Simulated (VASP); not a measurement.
Here is a VASP 6.6.1 calculation.

File INCAR:

```
SYSTEM = SnGe
  PREC = Normal
  ENCUT = 520
  EDIFF = 1E-4
  ISMEAR = 0
  SIGMA = 0.15
  LREAL = .FALSE.
  LASPH = .TRUE.
  NELM = 60
  ALGO = Fast
  ISIF = 3
  LWAVE = .FALSE.
  LCHARG = .FALSE.
  GGA = PE
  IBRION = 2
  NSW = 24
  EDIFFG = -0.08
```

KPOINTS

```
Automatic mesh
0
G
  7 7 7
  0 0 0
```

File POSCAR:

```
SnGe
1.0
    0.0000000000      2.9710160000      3.8661236300
    2.0835081000      0.0000000000      3.8661236300
    2.0835081000      2.9710160000      0.0000000000
Sn Ge
1 1
Direct
    0.0000000000      0.0000000000      0.0000000000
    0.5000000000      0.5000000000      0.5000000000
```

Potentials or basis: VASP PAW PBE potentials, release 64 (Sn_d, Ge_d).

The run is started by

```sh
$ cat potpaw_PBE.64/Sn_d/POTCAR potpaw_PBE.64/Ge_d/POTCAR > POTCAR
$ mpirun -np 1 vasp_std > vasp.out
```

Q: Estimate the band gap on the k mesh.

A: None (metal or under the smearing width).

Q: Estimate the relaxed cell.

A: a = 4.101 Å, b = 4.093 Å, c = 4.088 Å, α = 60.16°, β = 59.98°, γ = 59.86°.

The path:
```
step  energy change (eV)  largest force (eV/Å)  pressure (GPa)  volume (Å³)
   1              0.0000                0.0000           48.32        47.86
   2              0.9440                0.0000          -27.78        99.64
   3             -4.1417                0.0000           -7.70        72.25
   4             -4.2617                0.0000           -6.46        69.90
   5             -4.3886                0.0000           -3.58        64.69
   6             -4.3881                0.0000           -4.15        65.03
   7             -4.6193                0.0000           -3.46        59.10
   8             -4.4328                0.0000           14.77        42.69
   9             -4.7671                0.0000           -0.65        53.72
  10             -4.7985                0.0000            1.16        50.66
  11             -4.9040                0.0000            2.53        48.61
  12             -4.9828                0.0000            4.91        45.82
  13             -5.0813                0.0000            1.23        47.33
  14             -5.1050                0.0000           -0.02        48.40
  15             -5.1063                0.0000           -0.63        48.65
  16             -5.1061                0.0000           -0.18        48.58
  17             -5.1072                0.0000           -0.03        48.45
  18             -5.1074                0.0000            1.11        48.18
  19             -5.1076                0.0000            0.44        48.33
  20             -5.1081                0.0000            0.07        48.53
```

Caveat: the relaxation stopped at a loose force limit of 0.08 eV/Å, so its end isn't a converged minimum.

The PBE cell relaxation behind this (2 atoms in its input) took 3.7 min (wall time) on one MPI rank of Intel Xeon Platinum 8488C (Sapphire Rapids). The host was shared, so the time is rough.
